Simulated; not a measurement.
# How the conductance of W/AlN/Mo changes with thickness, part 4 of 7

Aim: the conductance of W/AlN/Mo junctions as the barrier thickens. The lower electrode is W bcc(001), the upper one Mo bcc(001); the barrier is AlN zinc blende(001) (Al and Al faces). In the first transport cell, after relaxation, the nearest pair of electrode and barrier is W–Al at 2.82 Å, at a slant, at the lower face and Mo–Al at 2.78 Å, at a slant, at the upper one. All share a net of side 3.17 Å, which strains the lower electrode by +0.0 %, the upper one by +0.6 % and the barrier by +1.9 %, against typed lattice constants near PBE's. The first steps treat the bulk electrodes alone.

PBE DFT, plane waves, PAW files (the session's first sound run).

So far, transmission at the Fermi level (a spin, zone mean): step 5 (transmission over a wide range of energy) 3.2e-4. Also channels of the lower lead: step 5 1.26.

## Step 6: Conductance on a fine mesh, atomic planes in the barrier 5, gap between the electrodes 9.03 Å

Level of this step: PBE DFT, plane waves, PAW files; ballistic transmission by layer matching between semi-infinite leads.

System of this step: W/AlN/Mo. The cell holds 27 atoms: 11 W, 3 Al, 2 N and 11 Mo. Its edges and angles: a = 3.170 Å, b = 3.170 Å, c = 54.427 Å, α = 90.0°, β = 90.0°, γ = 90.0°. Regions: left electrode, 11 atoms (11 W); barrier, 5 atoms (3 Al and 2 N); right electrode, 11 atoms (11 Mo). Vacuum lies along c.

The conductance needs T(E) within ten thermal energies of the Fermi level, on steps under 1.5 kT, and a finer mesh (26×26), since the current can rest on few wavevectors.

input.yaml reads:

```yaml
crystal:
  lattice:
    - [3.17, 0.0, 0.0]
    - [0.0, 3.17, 0.0]
    - [0.0, 0.0, 54.4269496539]
  atoms:
    - { symbol: W, position: [0.0, 0.0, 0.1286127561] }
    - { symbol: W, position: [0.5, 0.5, 0.1579546772] }
    - { symbol: W, position: [0.0, 0.0, 0.1872965983] }
    - { symbol: W, position: [0.5, 0.5, 0.2166385194] }
    - { symbol: W, position: [0.0, 0.0, 0.2459804406] }
    - { symbol: W, position: [0.5, 0.5, 0.2753223617] }
    - { symbol: W, position: [0.0, 0.0, 0.3046642828] }
    - { symbol: W, position: [0.5, 0.5, 0.3340062039] }
    - { symbol: W, position: [0.0, 0.0, 0.3633481251] }
    - { symbol: W, position: [0.5, 0.5, 0.3926900462] }
    - { symbol: W, position: [0.0, 0.0, 0.4193985758] }
    - { symbol: Al, position: [0.5, 0.0, 0.4622435295] }
    - { symbol: "N", position: [0.0, 0.0, 0.4831988316] }
    - { symbol: Al, position: [0.0, 0.5, 0.503290054] }
    - { symbol: "N", position: [0.5, 0.5, 0.522689725] }
    - { symbol: Al, position: [0.5, 0.0, 0.5433720742] }
    - { symbol: Mo, position: [0.0, 0.0, 0.5853205322] }
    - { symbol: Mo, position: [0.5, 0.5, 0.6106522243] }
    - { symbol: Mo, position: [0.0, 0.0, 0.6396227821] }
    - { symbol: Mo, position: [0.5, 0.5, 0.6685933398] }
    - { symbol: Mo, position: [0.0, 0.0, 0.6975638975] }
    - { symbol: Mo, position: [0.5, 0.5, 0.7265344553] }
    - { symbol: Mo, position: [0.0, 0.0, 0.755505013] }
    - { symbol: Mo, position: [0.5, 0.5, 0.7844755707] }
    - { symbol: Mo, position: [0.0, 0.0, 0.8134461285] }
    - { symbol: Mo, position: [0.5, 0.5, 0.8424166862] }
    - { symbol: Mo, position: [0.0, 0.0, 0.8713872439] }
kpoints:
  mp_grid: { grid: [8, 8, 1] }
scf:
  occupations: { method: fermi_dirac, width: 0.1 }
  max_iter: 150
hamiltonian:
  xc: pbe
output:
  transmission:
    kmesh: [26, 26]
    e_range: [-0.26, 0.27]
    de: 0.0375
    leads: [[4, 5], [21, 22]]
```

Started as:

```console
$ dft run input.yaml --threads 4 --pin off --max-ram 12288MiB --backend cpu --events-out ev --progress --plain --runs-dir out
```

Numbers of over 12 decimals in the logs are rounded to 6 here.

Output:

```text
[...]
Crystal: 27 atoms, lattice volume = 546.931 Å³
Basis set: ecut = 420 eV, 10757 PW (Γ)
Bands: 197, of which v1, the nominal top of the filled ones, is band 164 counted from 1 (163 counted from 0)
Symmetry: 4 space group operations
[...]
k-points: 25 of 64
[...]
SCF iter   1: F=—  HF=-171127.003759 eV  |F-HF|=—  |Δ(HF+E_count)|=         —  Δρ=1.01e-2  dr2=4.76e1  ethr=1.77e-3  ⟨swp⟩=8.1  Hψ=22212  notcnv=0
[...]
SCF iter  10: F=-171126.739661 eV  HF=-171126.739661 eV  |F-HF|=3.30e-8  |Δ(HF+E_count)|=   1.34e-9  Δρ=1.13e-6  dr2=4.30e-8  ethr=3.06e-11  ⟨swp⟩=7.2  Hψ=13195  notcnv=0
SCF 1 converged in 10 iterations: F = -171126.739661 eV  dr2 = 4.30e-8
[...]
transmission: 961 of 9604 steps passed
transmission: 1921 of 9604 steps passed
[...]
transmission: 9604 of 9604 steps passed
SCF converged after 10 iterations
Free energy (F): -171126.739661 eV
[...]
Internal energy: -171126.159173 eV  (E = F + TS)
E sigma→0 (E₀):  -171126.449417 eV
Entropy (-TS):   -0.580488 eV (-21.500 meV/atom)
Fermi energy:    13.702082 eV
[...]
--- Band table (eV; the first three rows and the last of 25) ---
  k-point 0: bands = [... 160 lower, 13.2907, 13.3033, 13.3880, 13.4235, 13.4345, 13.4448, 13.5327, 13.5730, ... 29 higher]
  k-point 1: bands = [... 160 lower, 13.4432, 13.5035, 13.5706, 13.6039, 13.6753, 13.7766, 13.7839, 13.8904, ... 29 higher]
  k-point 2: bands = [... 160 lower, 13.4226, 13.4853, 13.5065, 13.6009, 14.0007, 14.0538, 14.0897, 14.0913, ... 29 higher]
  k-point 24: bands = [... 160 lower, 14.5069, 14.6764, 15.0064, 15.2243, 15.3112, 15.3539, 15.4007, 15.4933, ... 29 higher]
--- Transmission ---
  basis      : 89 plane waves across, 49 finite elements along
  points     : 196, standing for a mesh of 26 x 26
  filling    : by the input's occupations and mesh, since the crystals that have channels conduct as metals do. If one of these is a semiconductor, that mesh has misplaced its level
[...]
filled         : 29.8 meV under the level at which it is neutral
    channels       : 1.233728e0 a spin
    conductance    : 9.3577e14 S/m² at 300 K; may be off by some 0.0 % by where its bands' edges are placed, 5.5 % from the k-mesh, 1.8 % from the distance to neutral
    slowest decay  : 0.0332 /Å at (0.2692, 0.2692)
[...]
filled         : 34.1 meV under the level at which it is neutral
    channels       : 1.600592e0 a spin
[...]
slowest decay  : 0.0585 /Å at (0.4615, 0.1923)
  junction   : crystal 0 to crystal 1, 14.88 to 39.45 Å
    transmission   : 3.768985e-2 a spin
    conductance    : 2.8269e13 S/m² at 300 K (2.4391e13 on every other point, 2.8150e13 on every other energy)
    error estimate : 0.4 % from the energy spacing and 0.0 % from band edges of the leads and from resonances (wavevectors taken as independent; lower de), 29.1 % from the k-mesh, 125.0 % from the steps of its leads' Hamiltonians or their offsets (lay more layers), 0.4 % from the distance to neutral
    resistance     : 3.4437e-2 Ω µm² beyond half of each lead's own
```

Elapsed: 9.7 min, on 4 threads of Arm Neoverse V1, shared host; peak memory 3.4 GiB.

This step gave:

| Property | Result |
| --- | --- |
| free energy | -171126.7397 eV |
| Fermi energy | 13.70 eV |
| transmission at the Fermi level (a spin, zone mean) | 0.03769 |
| channels of the lower lead | 1.234 |
| channels of the upper lead | 1.601 |
| potential step in the lower lead | 70.5 meV |
| ballistic conductance of the lower lead | 9.36e14 S/m² |
| potential step in the upper lead | 29.8 meV |
| ballistic conductance of the upper lead | 1.24e15 S/m² |
| junction conductance | 2.83e13 S/m² |
| error estimates by source, in the log's order | 0.4, 0, 29.1, 125, 0.4 % |
| resistance-area product beyond the leads | 0.03444 Ω um² |

One spin. The transmission, zone mean by energy, zero at the Fermi level:

| energy (eV) | transmission, zone mean |
| --- | --- |
| -0.260 | 0.0335 |
| -0.223 | 0.0372 |
| -0.185 | 0.0429 |
| -0.147 | 0.0381 |
| -0.110 | 0.0378 |
| -0.072 | 0.0403 |
| -0.035 | 0.0335 |
| 0.003 | 0.0377 |
| 0.040 | 0.0357 |
| 0.077 | 0.0387 |
| 0.115 | 0.0354 |
| 0.152 | 0.0327 |
| 0.190 | 0.0361 |
| 0.228 | 0.0254 |
| 0.265 | 0.0216 |

One spin. Table of open channels, zone mean by energy, zero at the Fermi level:

| energy (eV) | lower lead | upper lead |
| --- | --- | --- |
| -0.260 | 1.11 | 1.51 |
| -0.223 | 1.13 | 1.57 |
| -0.185 | 1.13 | 1.61 |
| -0.147 | 1.13 | 1.59 |
| -0.110 | 1.12 | 1.58 |
| -0.072 | 1.18 | 1.59 |
| -0.035 | 1.17 | 1.61 |
| 0.003 | 1.23 | 1.60 |
| 0.040 | 1.22 | 1.61 |
| 0.077 | 1.29 | 1.65 |
| 0.115 | 1.31 | 1.70 |
| 0.152 | 1.32 | 1.70 |
| 0.190 | 1.39 | 1.80 |
| 0.228 | 1.43 | 1.93 |
| 0.265 | 1.51 | 1.91 |

Transmission over k1 and k2. At 0.0025 eV from the Fermi level; zeros and values more than six decades under the largest are shown at that floor.

log10 of the mean of each cell; the least values stand at a floor. Values, 12 rows by 16 columns:
```
-0.8 -0.9 -6.0 -6.0 -6.0 -6.0 -0.9 -0.6 -0.5 -0.6 -1.4 -6.0 -6.0 -6.0 -1.5 -0.8
-6.0 -6.0 -6.0 -6.0 -6.0 -6.0 -1.3 -0.5 -0.4 -0.7 -2.4 -6.0 -6.0 -6.0 -6.0 -6.0
-6.0 -6.0 -6.0 -6.0 -6.0 -4.9 -2.7 -2.4 -2.9 -2.4 -3.2 -5.4 -6.0 -6.0 -6.0 -6.0
-6.0 -6.0 -6.0 -3.3 -3.1 -3.0 -2.8 -3.0 -3.6 -2.8 -2.8 -3.2 -3.0 -6.0 -6.0 -6.0
-1.3 -2.0 -4.0 -1.8 -1.0 -1.4 -1.9 -2.0 -2.1 -2.0 -1.9 -1.1 -1.2 -2.5 -3.5 -1.6
-0.9 -1.2 -2.7 -2.0 -1.6 -1.2 -1.3 -1.8 -2.4 -1.5 -1.5 -1.1 -2.0 -2.0 -1.8 -1.0
-1.0 -1.4 -3.1 -1.9 -1.0 -1.0 -1.5 -1.8 -2.2 -1.7 -1.6 -0.9 -1.3 -2.1 -2.1 -1.2
-1.9 -2.7 -5.1 -2.0 -1.8 -2.2 -2.3 -2.3 -2.4 -2.3 -2.3 -2.2 -1.7 -2.9 -3.7 -2.4
-6.0 -6.0 -6.0 -6.0 -4.7 -3.9 -3.2 -3.2 -3.8 -3.1 -3.4 -4.1 -5.2 -6.0 -6.0 -6.0
-6.0 -6.0 -6.0 -6.0 -6.0 -5.3 -1.5 -1.2 -2.0 -1.1 -3.1 -6.0 -6.0 -6.0 -6.0 -6.0
-0.9 -1.6 -6.0 -6.0 -6.0 -6.0 -1.1 -0.4 -0.3 -0.6 -1.9 -6.0 -6.0 -6.0 -6.0 -1.2
-1.4 -0.9 -6.0 -6.0 -6.0 -6.0 -0.8 -0.6 -0.6 -0.7 -1.1 -6.0 -6.0 -6.0 -1.4 -1.0
```
Columns: k1 (b1) from -0.5 to 0.462; rows upwards: k2 (b2) from -0.5 to 0.462.

G = 2.8e13 S/m² (1/G = 0.0354 Ω µm²). The largest error estimate is 125 %, from the leads' potential steps. In the worse lead the potential repeats within 70 meV, which the program flags as too much for a lead, so G carries that doubt. By hand, Landauer's formula with T at one energy: G = (e²/h) ΣT / A = 3.874e-5 S × 0.0754 / 10.05 Å² = 2.9e13 S/m², with T summed over both spins. The printed value averages T over the Fermi window and is 0.97 times this.

## Step 7: Conductance, atomic planes in the barrier 7, gap between the electrodes 11.19 Å

System of this step: W/AlN/Mo. The cell holds 29 atoms: 11 W, 4 Al, 3 N and 11 Mo. Its edges and angles: a = 3.170 Å, b = 3.170 Å, c = 56.586 Å, α = 90.0°, β = 90.0°, γ = 90.0°. Regions: left electrode, 11 atoms (11 W); barrier, 7 atoms (4 Al and 3 N); right electrode, 11 atoms (11 Mo). Vacuum lies along c.

Barrier layers are added or taken out in the middle, and the relaxed faces stay.

input.yaml reads:

```yaml
crystal:
  lattice:
    - [3.17, 0.0, 0.0]
    - [0.0, 3.17, 0.0]
    - [0.0, 0.0, 56.5858901121]
  atoms:
    - { symbol: W, position: [0.0, 0.0, 0.1237057504] }
    - { symbol: W, position: [0.5, 0.5, 0.1519281794] }
    - { symbol: W, position: [0.0, 0.0, 0.1801506083] }
    - { symbol: W, position: [0.5, 0.5, 0.2083730373] }
    - { symbol: W, position: [0.0, 0.0, 0.2365954663] }
    - { symbol: W, position: [0.5, 0.5, 0.2648178952] }
    - { symbol: W, position: [0.0, 0.0, 0.2930403242] }
    - { symbol: W, position: [0.5, 0.5, 0.3212627531] }
    - { symbol: W, position: [0.0, 0.0, 0.3494851821] }
    - { symbol: W, position: [0.5, 0.5, 0.377707611] }
    - { symbol: W, position: [0.0, 0.0, 0.4033971212] }
    - { symbol: Al, position: [0.5, 0.0, 0.444607397] }
    - { symbol: "N", position: [0.0, 0.0, 0.4647631844] }
    - { symbol: Al, position: [0.0, 0.5, 0.4840878596] }
    - { symbol: "N", position: [0.5, 0.5, 0.5028315892] }
    - { symbol: Al, position: [0.5, 0.0, 0.5221668388] }
    - { symbol: "N", position: [0.0, 0.0, 0.5409007041] }
    - { symbol: Al, position: [0.0, 0.5, 0.5607939527] }
    - { symbol: Mo, position: [0.5, 0.5, 0.6011419371] }
    - { symbol: Mo, position: [0.0, 0.0, 0.6255071407] }
    - { symbol: Mo, position: [0.5, 0.5, 0.653372375] }
    - { symbol: Mo, position: [0.0, 0.0, 0.6812376093] }
    - { symbol: Mo, position: [0.5, 0.5, 0.7091028437] }
    - { symbol: Mo, position: [0.0, 0.0, 0.736968078] }
    - { symbol: Mo, position: [0.5, 0.5, 0.7648333123] }
    - { symbol: Mo, position: [0.0, 0.0, 0.7926985466] }
    - { symbol: Mo, position: [0.5, 0.5, 0.8205637809] }
    - { symbol: Mo, position: [0.0, 0.0, 0.8484290153] }
    - { symbol: Mo, position: [0.5, 0.5, 0.8762942496] }
kpoints:
  mp_grid: { grid: [8, 8, 1] }
scf:
  occupations: { method: fermi_dirac, width: 0.1 }
  max_iter: 150
hamiltonian:
  xc: pbe
output:
  transmission:
    kmesh: [26, 26]
    e_range: [-0.26, 0.27]
    de: 0.0375
    leads: [[4, 5], [23, 24]]
```

Output:

```text
[...]
Crystal: 29 atoms, lattice volume = 568.626 Å³
Basis set: ecut = 420 eV, 11173 PW (Γ)
Bands: 201, of which v1, the nominal top of the filled ones, is band 168 counted from 1 (167 counted from 0)
Symmetry: 4 space group operations
[...]
k-points: 25 of 64
[...]
SCF iter   1: F=—  HF=-172051.161876 eV  |F-HF|=—  |Δ(HF+E_count)|=         —  Δρ=9.77e-3  dr2=3.93e1  ethr=1.77e-3  ⟨swp⟩=8.2  Hψ=22959  notcnv=0
[...]
SCF iter  10: F=-172050.917601 eV  HF=-172050.917601 eV  |F-HF|=3.39e-8  |Δ(HF+E_count)|=   3.00e-9  Δρ=1.17e-6  dr2=4.41e-8  ethr=2.99e-11  ⟨swp⟩=7.5  Hψ=13535  notcnv=0
SCF 1 converged in 10 iterations: F = -172050.917601 eV  dr2 = 4.41e-8
[...]
transmission: 1039 of 10388 steps passed
transmission: 2078 of 10388 steps passed
[...]
transmission: 10388 of 10388 steps passed
SCF converged after 10 iterations
Free energy (F): -172050.917601 eV
[...]
Internal energy: -172050.334346 eV  (E = F + TS)
E sigma→0 (E₀):  -172050.625973 eV
Entropy (-TS):   -0.583255 eV (-20.112 meV/atom)
Fermi energy:    13.509888 eV
[...]
--- Band table (eV; the first three rows and the last of 25) ---
  k-point 0: bands = [... 164 lower, 13.0983, 13.1083, 13.1954, 13.2310, 13.2423, 13.2522, 13.3399, 13.3803, ... 29 higher]
  k-point 1: bands = [... 164 lower, 13.2503, 13.3110, 13.3786, 13.4115, 13.4826, 13.5845, 13.5914, 13.6994, ... 29 higher]
  k-point 2: bands = [... 164 lower, 13.2200, 13.3008, 13.3140, 13.4083, 13.8077, 13.8613, 13.8977, 13.8984, ... 29 higher]
  k-point 24: bands = [... 164 lower, 14.3152, 14.3662, 14.8136, 15.0320, 15.1165, 15.1499, 15.2082, 15.2908, ... 29 higher]
--- Transmission ---
  basis      : 89 plane waves across, 53 finite elements along
  points     : 196, standing for a mesh of 26 x 26
[...]
filled         : 29.6 meV under the level at which it is neutral
    channels       : 1.233728e0 a spin
[...]
slowest decay  : 0.0332 /Å at (0.2692, 0.2692)
[...]
filled         : 34.2 meV under the level at which it is neutral
    channels       : 1.600592e0 a spin
[...]
slowest decay  : 0.0584 /Å at (0.4615, 0.1923)
  junction   : crystal 0 to crystal 1, 14.88 to 41.61 Å
    transmission   : 1.193098e-2 a spin
[...]
resistance     : 1.1129e-1 Ω µm² beyond half of each lead's own
```

Wall time 12 min (4 threads); peak memory 3.6 GiB; 30 min of CPU time.

This step gave:

```yaml
free_energy: -172050.9176 eV
fermi_energy: 13.51 eV
transmission_at_the_fermi_level_a_spin_zone_mean: 0.01193
potential_step_in_the_lower_lead: 70.7 meV
potential_step_in_the_upper_lead: 29.7 meV
junction_conductance: 8.91e12 S/m²
error_estimates_by_source_in_the_log_s_order: 3.1, 0, 69.7, 124, 7.7 %
resistance_area_product_beyond_the_leads: 0.1113 Ω um²
```

One spin. The transmission, zone mean by energy, zero at the Fermi level:

| energy (eV) | transmission, zone mean |
| --- | --- |
| -0.260 | 0.00671 |
| -0.223 | 0.0107 |
| -0.185 | 0.00997 |
| -0.147 | 0.0144 |
| -0.110 | 0.0144 |
| -0.072 | 0.0148 |
| -0.035 | 0.0100 |
| 0.003 | 0.0119 |
| 0.040 | 0.0105 |
| 0.077 | 0.00762 |
| 0.115 | 0.00669 |
| 0.152 | 0.00434 |
| 0.190 | 0.00730 |
| 0.228 | 0.00371 |
| 0.265 | 0.00253 |

One spin. The open channels, zone mean by energy, zero at the Fermi level:

| energy (eV) | lower lead | upper lead |
| --- | --- | --- |
| -0.260 | 1.11 | 1.51 |
| -0.223 | 1.13 | 1.57 |
| -0.185 | 1.13 | 1.61 |
| -0.147 | 1.13 | 1.59 |
| -0.110 | 1.12 | 1.58 |
| -0.072 | 1.18 | 1.59 |
| -0.035 | 1.17 | 1.61 |
| 0.003 | 1.23 | 1.60 |
| 0.040 | 1.22 | 1.61 |
| 0.077 | 1.29 | 1.65 |
| 0.115 | 1.31 | 1.70 |
| 0.152 | 1.32 | 1.70 |
| 0.190 | 1.39 | 1.80 |
| 0.228 | 1.44 | 1.93 |
| 0.265 | 1.51 | 1.91 |

Transmission over k1 and k2. At 0.0025 eV from the Fermi level; zeros and values more than six decades under the largest are shown at that floor.

log10 of the mean of each cell; the least values stand at a floor. Values, 12 rows by 16 columns:
```
-1.5 -0.8 -6.3 -6.3 -6.3 -6.3 -2.2 -1.4 -1.3 -1.6 -3.2 -6.3 -6.3 -6.3 -1.2 -0.8
-6.3 -6.3 -6.3 -6.3 -6.3 -6.3 -2.3 -0.9 -0.8 -1.3 -3.7 -6.3 -6.3 -6.3 -6.3 -6.3
-6.3 -6.3 -6.3 -6.3 -6.3 -5.1 -3.1 -2.9 -3.4 -2.8 -3.6 -5.9 -6.3 -6.3 -6.3 -6.3
-6.3 -6.3 -6.3 -3.4 -3.3 -4.7 -3.9 -4.0 -4.7 -3.8 -4.1 -4.7 -3.0 -6.3 -6.3 -6.3
-2.9 -3.3 -4.6 -1.9 -1.3 -3.3 -2.8 -2.8 -2.8 -2.8 -3.0 -1.7 -1.4 -3.4 -3.9 -3.0
-2.2 -2.3 -4.1 -2.8 -2.0 -2.2 -2.1 -2.3 -2.9 -2.1 -2.3 -1.9 -2.3 -3.0 -2.9 -2.2
-2.4 -2.6 -4.3 -2.4 -1.3 -2.1 -2.3 -2.5 -2.8 -2.3 -2.5 -1.5 -1.5 -3.0 -3.3 -2.4
-3.7 -3.7 -5.6 -2.0 -1.9 -3.9 -3.4 -3.2 -3.2 -3.3 -3.5 -2.8 -1.7 -3.8 -4.2 -3.7
-6.3 -6.3 -6.3 -6.3 -6.3 -5.0 -3.5 -3.5 -4.3 -3.4 -3.9 -5.8 -6.3 -6.3 -6.3 -6.3
-6.3 -6.3 -6.3 -6.3 -6.3 -5.6 -2.4 -2.0 -2.4 -2.0 -3.6 -6.3 -6.3 -6.3 -6.3 -6.3
-1.7 -2.1 -6.3 -6.3 -6.3 -6.3 -2.3 -0.9 -0.7 -1.2 -3.5 -6.3 -6.3 -6.3 -6.3 -1.6
-1.8 -0.7 -6.3 -6.3 -6.3 -6.3 -2.3 -1.7 -1.6 -1.9 -3.0 -6.3 -6.3 -6.3 -1.2 -0.8
```
Columns: k1 (b1) from -0.5 to 0.462; rows upwards: k2 (b2) from -0.5 to 0.462.

G = 8.9e12 S/m² (1/G = 0.112 Ω µm²), 0.32 times the step before of this kind. The largest error estimate is 124 %, from the leads' potential steps. In the worse lead the potential repeats within 71 meV, which the program flags as too much for a lead, so G carries that doubt.

## Step 8: Conductance, 31 atoms

System of this step: W/AlN/Mo. The cell holds 31 atoms: 11 W, 5 Al, 4 N and 11 Mo. Its edges and angles: a = 3.170 Å, b = 3.170 Å, c = 58.745 Å, α = 90.0°, β = 90.0°, γ = 90.0°. Regions: left electrode, 11 atoms (11 W); barrier, 9 atoms (5 Al and 4 N); right electrode, 11 atoms (11 Mo). Vacuum lies along c.

Barrier layers are added or taken out in the middle, and the relaxed faces stay.

input.yaml reads:

```yaml
crystal:
  lattice:
    - [3.17, 0.0, 0.0]
    - [0.0, 3.17, 0.0]
    - [0.0, 0.0, 58.7448305703]
  atoms:
    - { symbol: W, position: [0.0, 0.0, 0.119159421] }
    - { symbol: W, position: [0.5, 0.5, 0.1463446431] }
    - { symbol: W, position: [0.0, 0.0, 0.1735298652] }
    - { symbol: W, position: [0.5, 0.5, 0.2007150872] }
    - { symbol: W, position: [0.0, 0.0, 0.2279003093] }
    - { symbol: W, position: [0.5, 0.5, 0.2550855313] }
    - { symbol: W, position: [0.0, 0.0, 0.2822707534] }
    - { symbol: W, position: [0.5, 0.5, 0.3094559754] }
    - { symbol: W, position: [0.0, 0.0, 0.3366411975] }
    - { symbol: W, position: [0.5, 0.5, 0.3638264195] }
    - { symbol: W, position: [0.0, 0.0, 0.3885718105] }
    - { symbol: Al, position: [0.5, 0.0, 0.428267561] }
    - { symbol: "N", position: [0.0, 0.0, 0.4476825999] }
    - { symbol: Al, position: [0.0, 0.5, 0.466297071] }
    - { symbol: "N", position: [0.5, 0.5, 0.4843519468] }
    - { symbol: Al, position: [0.5, 0.0, 0.5030116718] }
    - { symbol: "N", position: [0.0, 0.0, 0.5211031032] }
    - { symbol: Al, position: [0.0, 0.5, 0.5397277601] }
    - { symbol: "N", position: [0.5, 0.5, 0.5577731342] }
    - { symbol: Al, position: [0.5, 0.0, 0.5769352829] }
    - { symbol: Mo, position: [0.0, 0.0, 0.6158004322] }
    - { symbol: Mo, position: [0.5, 0.5, 0.6392701863] }
    - { symbol: Mo, position: [0.0, 0.0, 0.6661113411] }
    - { symbol: Mo, position: [0.5, 0.5, 0.6929524958] }
    - { symbol: Mo, position: [0.0, 0.0, 0.7197936506] }
    - { symbol: Mo, position: [0.5, 0.5, 0.7466348053] }
    - { symbol: Mo, position: [0.0, 0.0, 0.77347596] }
    - { symbol: Mo, position: [0.5, 0.5, 0.8003171148] }
    - { symbol: Mo, position: [0.0, 0.0, 0.8271582695] }
    - { symbol: Mo, position: [0.5, 0.5, 0.8539994242] }
    - { symbol: Mo, position: [0.0, 0.0, 0.880840579] }
kpoints:
  mp_grid: { grid: [8, 8, 1] }
scf:
  occupations: { method: fermi_dirac, width: 0.1 }
  max_iter: 150
hamiltonian:
  xc: pbe
output:
  transmission:
    kmesh: [26, 26]
    e_range: [-0.26, 0.27]
    de: 0.0375
    leads: [[4, 5], [25, 26]]
```

Output:

```text
[...]
Crystal: 31 atoms, lattice volume = 590.321 Å³
Basis set: ecut = 420 eV, 11581 PW (Γ)
Bands: 206, of which v1, the nominal top of the filled ones, is band 172 counted from 1 (171 counted from 0)
Symmetry: 4 space group operations
[...]
k-points: 25 of 64
[...]
channels       : 1.233728e0 a spin
[...]
slowest decay  : 0.0332 /Å at (0.2692, 0.2692)
[...]
filled         : 34.3 meV under the level at which it is neutral
    channels       : 1.600592e0 a spin
[...]
slowest decay  : 0.0583 /Å at (0.4615, 0.1923)
  junction   : crystal 0 to crystal 1, 14.88 to 43.77 Å
    transmission   : 1.572443e-3 a spin
[...]
resistance     : 8.7170e-1 Ω µm² beyond half of each lead's own
[key lines of the parts left out:]
SCF converged after 10 iterations
Free energy (F): -172975.111825 eV
Fermi energy:    13.329174 eV
```

Elapsed: 11 min, on 4 threads; peak memory 3.8 GiB.

One spin. Transmission, zone mean against energy, zero at the Fermi level:

| energy (eV) | transmission, zone mean |
| --- | --- |
| -0.260 | 0.00119 |
| -0.223 | 0.00153 |
| -0.185 | 0.00122 |
| -0.147 | 0.00103 |
| -0.110 | 8.7e-4 |
| -0.072 | 0.00103 |
| -0.035 | 9.1e-4 |
| 0.003 | 0.00157 |
| 0.040 | 0.00197 |
| 0.077 | 0.00164 |
| 0.115 | 0.00107 |
| 0.152 | 6.6e-4 |
| 0.190 | 7.0e-4 |
| 0.228 | 3.8e-4 |
| 0.265 | 2.6e-4 |

G = 1.1e12 S/m² (1/G = 0.873 Ω µm²), 0.13 times the step before of this kind. The largest error estimate is 166 %, from the leads' potential steps. In the worse lead the potential repeats within 71 meV, which the program flags as too much for a lead, so G carries that doubt.

[end of part 4 of 7]

[Logs are printed without paths, hosts, clocks, repeated set-up lines and the standing remarks that a program may print on its own settings, such as how far it seeks lower states.]

[Hosts, paths, dates, database ids (printed as entryN), source tags and the programs' standing remarks are cut or masked in the printed files.]
